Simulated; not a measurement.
Cd2SeS as one 4-atom ordering (P3m1) on the wurtzite lattice, relaxed with r2SCAN. It is trigonal, P3m1 (No. 156); conventional cell a = 4.251 Å, c = 6.929 Å, 27.11 Å³ an atom. S has 4 Cd at 2.55–2.57 Å; Se has 4 Cd at 2.63–2.66 Å; Cd has 1 S at 2.55 Å and 3 Se at 2.63 Å; Cd has 3 S at 2.57 Å and 1 Se at 2.66 Å.

The axes x, y and z are those of this cell:
```yaml
crystal:
  lattice:
    - [4.25054, 0.00000, 0.00000]
    - [-2.12527, 3.68108, 0.00000]
    - [0.00000, 0.00000, 6.92943]
  atoms:
    - { symbol: S, position: [0.66667, 0.33333, 0.00283] }
    - { symbol: Se, position: [0.33333, 0.66667, 0.49805] }
    - { symbol: Cd, position: [0.66667, 0.33333, 0.63519] }
    - { symbol: Cd, position: [0.33333, 0.66667, 0.11393] }
```

Unstrained: The PBE gap is direct at Γ: 0.746 eV. With r2SCAN the gap is 1.216 eV and direct, at Γ. The HSE06 gap is direct at Γ: 1.695 eV. Meshes: PBE 12×12×4, r2SCAN 12×12×4, HSE06 6×6×4. Strains are changes of length per length. After each strain the atoms were relaxed again with r2SCAN in this cell and within any symmetry left, so distortions that break it or need a larger cell weren't tested; points keep the names that they have in the unstrained zone. No spin polarisation. The prototype was imposed, so other structures may be more stable.

Task: Estimate what isotropic +3.89 % on every length does to the gap.

Result: PBE: the gap goes from 0.746 to 0.505 eV (-0.241 eV); with r2SCAN the top three valence levels at Γ, grouped 2+1 from the top over 183 meV, become 2+1 over 148 meV. r2SCAN: the gap goes from 1.216 to 0.955 eV (-0.260 eV). The r2SCAN energy rises by 56.4 meV an atom.

Task: Estimate what uniaxial -5.03 % along z, other directions held does to the gap.

Result: PBE: the gap goes from 0.746 to 0.937 eV (+0.191 eV); with r2SCAN the top three valence levels at Γ, grouped 2+1 from the top over 183 meV, become 2+1 over 26 meV. r2SCAN: the gap goes from 1.216 to 1.419 eV (+0.204 eV). HSE06: the gap goes from 1.695 to 1.909 eV (+0.214 eV). The r2SCAN energy rises by 18.6 meV an atom.

Spin-orbit coupling is left out.

The meshes of the hybrids are coarse, so their gaps aren't converged to the digits shown.

The splittings at Γ are without spin-orbit coupling, which is tenths of an eV in such compounds, regroups them and changes the shifts of the gap.

Wall time of the runs with 4 atoms in the input: PBE single point (2 runs), 7.1 to 9.5 s each on 4 threads; r2SCAN single point (3 runs), 16 to 41 s each on 2 to 4 threads; PBE relaxation, 21 s on 2 threads; PBE band structure, 25 s on 2 threads; r2SCAN relaxation, 50 s on 2 threads; HSE06 single point (2 runs), 2.1 to 4.2 min each on 2 to 4 threads. They ran on Arm Neoverse V1 (where recorded). Launch command of the longest: `dft run input.yaml --threads 2 --pin off --max-ram 2211MiB --backend cpu --events-out ev --progress --plain --runs-dir out`. This isn't a like-for-like benchmark. Some hosts were shared, and the program was a development build.
